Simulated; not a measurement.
CrF₃ in the ReO3-type structure

Method: PBE+U (U_eff = 3.7 eV on Cr 3d), scalar-relativistic; collinear spin; PAW, 420 eV, Γ-centred 6×6×6 mesh, 0.05 eV Gaussian smearing. The datasets are the program's generated set soft_2.

```
CELL_PARAMETERS angstrom
3.86405 0.00000 0.00000
0.00000 3.86405 0.00000
0.00000 0.00000 3.86405
ATOMIC_POSITIONS crystal
Cr 0.00000 0.00000 0.00000
F 0.50000 0.00000 0.00000
F 0.00000 0.00000 0.50000
F 0.00000 0.50000 0.00000
```

The start was a prototype's sites filled with these elements, not a measured cell. The ideal cubic cell shuts out tilts of the octahedra, which such structures often take.

The geometry is fixed. Moments are started on Cr in several ways. q is the propagation vector of an order in a doubled cell, in units of this cell's reciprocal vectors; doubled cells take an equivalent mesh or are counted from a ferromagnetic run in the same cell, unless said otherwise. Energies count from the first row, the state in which the cell was relaxed.

The starts:
- ferromagnetic
- no spin polarisation
- antiparallel, q = (0, 0, 1/2)
- antiparallel, q = (0, 1/2, 1/2)
- antiparallel, q = (1/2, 1/2, 1/2)

Question: Which start ends lowest?

Answer: Lowest: antiparallel, q = (1/2, 1/2, 1/2).

```tsv
start	largest typed moment (μB)	ΔE (meV/atom)	gap on the mesh (eV)	P (GPa)	final spin moments (μB)
ferromagnetic	2.66*	0.0	2.04	0.0	Cr 2.42
no spin polarisation	0.00	895.8	metal	-5.1	none
antiparallel, q = (0, 0, 1/2)	3.00*	-4.2	2.08	-0.2	Cr 2.42, -2.42
antiparallel, q = (0, 1/2, 1/2)	3.00*	-8.3	2.54	-0.3	Cr 2.42, -2.42
antiparallel, q = (1/2, 1/2, 1/2)	3.00*	-12.4	3.16	-0.5	Cr 2.42, -2.42
```

A star marks runs that didn't start from the typed moments alone: they went on from the state of an earlier run.

The row without spin polarisation prices the pairing of the open shell's electrons, in one of several fillings that the shell can take under U, not a magnetic ordering energy.

Only orders that fit these small cells were tried, so the real crystal's order may be another.

With a Hubbard U or exact exchange the result depends on the state in which the open shell ends, and a lower one can't be excluded. Site moments are of spin, integrated over atomic spheres.

Time and hardware: 7 of the runs behind this (inputs of 4 to 8 atoms) took 1.4 to 56 s of wall time each (median 2.7 s), on 2 threads of Intel Xeon Platinum 8375C (Ice Lake). Launch command: `dft run input.yaml --threads 2 --pin off --max-ram 2662MiB --backend cpu --events-out ev --progress --plain --runs-dir out`. The hosts were shared, and the program was a development build.
